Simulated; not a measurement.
# CaMg on several prototypes: a ranking of structure types by relaxed energy

Computed with an electronic-structure code through its Python package.

Typed at the interpreter:
```pycon
>>> import csv
>>> import warnings
>>> import dft
>>> import numpy as np
>>> import spglib
>>> FUNCTIONAL = "lda"
>>> ECUT = 460
>>> KSPACING = 0.33
>>> SMEARING = "gaussian"
>>> WIDTH_EV = 0.1
>>> def nias(A, B, a):
...     return (
...         dft.Lattice.from_parameters(a, a, 1.6 * a, alpha=90, beta=90, gamma=120)
...         .space_group(194)
...         .atom(A, (0, 0, 0))
...         .atom(B, (1 / 3, 2 / 3, 0.25))
...     )
...
>>> def rocksalt(a_site, b_site, a):
...     return (
...         dft.Lattice.fcc(a)
...         .space_group(225)
...         .atom(a_site, (0, 0, 0))
...         .atom(b_site, (0.5, 0.5, 0.5))
...         .primitive()
...     )
...
>>> def zincblende(A, B, a):
...     return (
...         dft.Lattice.fcc(a)
...         .space_group(216)
...         .atom(A, (0, 0, 0))
...         .atom(B, (0.25, 0.25, 0.25))
...         .primitive()
...     )
...
>>> def ground_state(name, crystal):
...     calc = (
...         crystal.calculation()
...         .functional(FUNCTIONAL)
...         .basis(ECUT)
...         .kpoints(spacing=KSPACING)
...         .occupations(SMEARING, width=WIDTH_EV)
...         .stress()
...         .band_table()
...     )
...     calc = calc.relax(force_tolerance=0.01, cell=True)
...     return calc.run(threads=1, backend="cpu")
...
>>> def relaxed_twice(name, crystal):
...     # the second pass draws mesh and plane waves anew for the relaxed cell
...     first = ground_state(name, crystal)
...     again = dft.Crystal(lattice=dft.Lattice.of(first.lattice.cell_ang))
...     for site in first.report["lattice"]["sites"]:
...         again = again.atom(site["symbol"], site["position_frac"])
...     return ground_state(name, again)
...
>>> def space_group(outcome):
...     sites = outcome.report["lattice"]["sites"]
...     kinds = sorted({site["symbol"] for site in sites})
...     cell = (outcome.lattice.cell_ang, [site["position_frac"] for site in sites], [kinds.index(site["symbol"]) for site in sites])
...     return spglib.get_spacegroup(cell, symprec=0.01)
...
>>> def pressure_gpa(outcome):
...     return float(np.trace(outcome.report["stress_gpa"]) / 3)
...
>>> # starting lattice constants are rough guesses; the relaxation finds the rest
>>> warnings.simplefilter("ignore")
>>> phases = {}
>>> phases["NiAs"] = nias("Ca", "Mg", 4.46)
>>> phases["rocksalt"] = rocksalt("Ca", "Mg", 6.3)
>>> phases["zincblende"] = zincblende("Ca", "Mg", 6.74)
>>> done = {}
>>> for name, crystal in phases.items():
...     try:
...         done[name] = relaxed_twice(name, crystal)
...     except dft.NonConvergedError as error:
...         print(name, "did not converge:", str(error)[:120])
...
>>> energy = {name: o.report["energy_sigma0_ev"] / len(o.lattice.sites) for name, o in done.items()}
>>> lowest = min(energy.values())
>>> rows = [(name, len(o.lattice.sites), 1000 * (energy[name] - lowest), space_group(o), pressure_gpa(o)) for name, o in done.items()]
>>> rows.sort(key=lambda row: row[2])
>>> with open("prototypes.csv", "w", newline="") as handle:
...     writer = csv.writer(handle)
...     writer.writerow(["phase", "atoms", "dE (meV/atom)", "space group", "P (GPa)"])
...     writer.writerows([round(v, 4) if isinstance(v, float) else v for v in row] for row in rows)
...
47
>>> print(open("prototypes.csv").read())
phase,atoms,dE (meV/atom),space group,P (GPa)
NiAs,4,0.0,P6_3/mmc (194),-0.0209
rocksalt,2,196.7252,Fm-3m (225),0.0246
zincblende,2,755.1105,F-43m (216),0.035
```

Caveats:
- Pressure is positive in compression.
- The cells are built on prototypes, so most aren't the phase found in nature. Rows bear the name of their start, and a relaxation keeps or raises the symmetry. Differences under about 40 meV an atom lie within the error of mesh and functional.
- The whole script took 50 s on 1 thread of Arm Neoverse V2 (shared host), peak memory 0.42 GiB.
